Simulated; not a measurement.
**Stability test of a Ba3Al cell**

Method: DFT PBE, scalar-relativistic, plane waves, PAW. Settings: cutoff 420 eV, Γ-centred mesh 8×8×8 on the computed 4-atom cell, Gaussian smearing of 0.10 eV; no spin polarisation.

The cell below (4 atoms, Pm-3m (No. 221)) is relaxed within its symmetry. It is a trial structure, and others of Ba3Al can lie lower.

```xyz
4
Lattice="5.5837 0.0000 0.0000 0.0000 5.5837 0.0000 0.0000 0.0000 5.5837" Properties=species:S:1:pos:R:3 pbc="T T T"
Ba    0.0000    2.7919    2.7919
Ba    2.7919    0.0000    2.7919
Ba    2.7919    2.7919    0.0000
Al    0.0000    0.0000    0.0000
```

For the test a repeat of it with 8 atoms was strained at random by about 1.5 %, the atoms were moved at random (σ = 0.10 Å), and all was relaxed without symmetry on a coarse k mesh with 0.1 eV smearing.

The k mesh leaves about 4 meV/atom of noise in metals.

**Question.** Does it come back?

**Answer.** It returns to Pm-3m (No. 221), within 1 meV/atom of the start's energy. No instability shows in this cell, though one random start can't exclude a very soft mode.

Cost: 3 runs of about 2.4 core-minutes in all, on Arm Neoverse V2 (shared hosts).